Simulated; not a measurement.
Theory: DFT PBE, scalar-relativistic, plane waves, PAW. Settings: cutoff 420 eV, Γ-centred meshes spaced at most about 0.3 Å⁻¹, and about 0.25 Å⁻¹ or finer for metals (2π included), Gaussian smearing. No spin polarisation.

Temperature and zero-point effects are left out.

Question: Order these relaxed structures of CdTe₂Pb₃ by energy, lowest first, with the energy over the lowest of them.
A.

Space group P4mm (No. 99). a = 4.096 Å, b = 4.096 Å, c = 11.311 Å, α = 90.00°, β = 90.00°, γ = 90.00°
```
atom  site  symmetry       x       y       z
  Cd    1b       4mm  0.5000  0.5000  0.1729
  Te    1a       4mm  0.0000  0.0000  0.0009
  Te    1b       4mm  0.5000  0.5000  0.5135
  Pb    1a       4mm  0.0000  0.0000  0.6403
  Pb    1a       4mm  0.0000  0.0000  0.3027
  Pb    1b       4mm  0.5000  0.5000  0.8697
```

B.

Space group P-62m (No. 189). a = 7.631 Å, b = 7.631 Å, c = 4.587 Å, α = 90.00°, β = 90.00°, γ = 120.00°
```json
{"atom": "Cd", "site": "1b", "symmetry": "-62m", "x": "0.0000", "y": "0.0000", "z": "0.5000"}
{"atom": "Te", "site": "2c", "symmetry": "-6..", "x": "0.3333", "y": "0.6667", "z": "0.0000"}
{"atom": "Pb", "site": "3g", "symmetry": "m2m", "x": "0.4130", "y": "0.0000", "z": "0.5000"}
```

C.

Space group P-4m2 (No. 115). a = 4.608 Å, b = 4.608 Å, c = 9.229 Å, α = 90.00°, β = 90.00°, γ = 90.00°
```csv
atom,site,symmetry,x,y,z
Cd,1b,-4m2,0.5000,0.5000,0.0000
Te,2g,2mm.,0.5000,0.0000,0.3227
Pb,1a,-4m2,0.0000,0.0000,0.0000
Pb,2g,2mm.,0.5000,0.0000,0.6750
```

Answer: C (0 meV/atom), A (64 meV/atom), B (107 meV/atom). Counting Te atoms around Cd and Pb (those within 1.25 times the shortest such distance or 1.15 times the sum of covalent radii; a plus sign parts nearer from farther groups; the shortest distance is added where it is long for a bond; a slash parts the counts of unlike sites): C has Cd 4 from 3.8 Å, Pb 4 from 3.8 Å/5; A has Cd 4+1 from 3.5 Å, Pb 4/1+4 from 3.4 Å/4+1; B has Cd 12 from 5.0 Å, Pb 4. All come from invented guesses. The lowest form computed isn't among them: it has space group C2/m (No. 12), 33.7 Å³/atom and lies 22 meV/atom below the best shown.

Weakly bound directions are ill-defined at this level, which has no dispersion term (P4mm), and this can change margins and order among such cells. These runs have no spin–orbit coupling, which can matter for Pb and Te. Cells relaxed within their symmetry can be saddle points. Some structure types and database cells were kept out of the candidates from the start, so a known form may be missing.
